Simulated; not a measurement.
Theory: DFT PBE, scalar-relativistic, plane waves, PAW. All cells share a 420 eV cutoff and Γ-centred k meshes spaced at most about 0.3 Å⁻¹ (about 0.25 or finer for metals, 2π included). No spin polarisation.

These are static total energies at zero pressure.

Compare these two cells of SbSeBr3, each relaxed at this level.

A.

```xyz
5
Lattice="4.6862 2.7056 4.1020 -4.6862 2.7056 4.1020 0.0000 -5.4111 4.1020" Properties=species:S:1:pos:R:3 pbc="T T T"
Sb    0.0000    0.0000    8.7146
Se    0.0000    0.0000    6.2339
Br    2.6118   -1.5079    5.5138
Br    0.0000    3.0158    5.5138
Br   -2.6118   -1.5079    5.5138
```

B.

```xyz
5
Lattice="2.6357 -7.6593 0.0000 2.6357 7.6593 0.0000 0.0000 0.0000 5.4899" Properties=species:S:1:pos:R:3 pbc="T T T"
Sb    0.0000    0.0000    0.0000
Se    2.6357    0.0000    0.0000
Br    1.3179    3.8297    2.7449
Br    1.3179   -3.8297    2.7449
Br    2.6357    0.0000    2.7449
```

Problem. Which would you expect to be lower, and how large is the difference?

Solution. A is lower, by 0.57 eV/atom. A has space group R3m (No. 160), 62.4 Å³/atom and a gap of 0.13 eV on its mesh; B has space group Cmmm (No. 65), 44.3 Å³/atom and no gap. The shortest distance is 2.48 Å (Sb–Se) in A and 2.64 Å (Sb–Se and Br–Br) in B. B holds Br–Br chains (shortest 2.64 Å); in A the shortest Br–Br distance is 4.15 Å. In A, Sb is surrounded by 1 Se at 2.48 Å and 3 Br at 2.56 Å; around Se lie 1 Sb at 2.48 Å and 3 Br at 3.10 Å; Br is surrounded by 1 Sb at 2.56 Å and 1 Se at 3.10 Å. In B, Sb is surrounded by 2 Se at 2.64 Å; Se has 2 Sb at 2.64 Å and 2 Br at 2.74 Å; Br on a site of symmetry 2/m has 2 Br at 2.64 Å; 1 more site not described. Both come from invented guesses.

No dispersion correction is applied, so the spacing and binding between layers, chains or molecules are poorly described (Cmmm), and this can change margins and order among such cells. These runs have no spin–orbit coupling, which can matter for Sb. Kohn–Sham gaps at this level usually fall short of measured ones. The missing spin–orbit coupling can work the other way here. Cells relaxed within their symmetry can be saddle points.
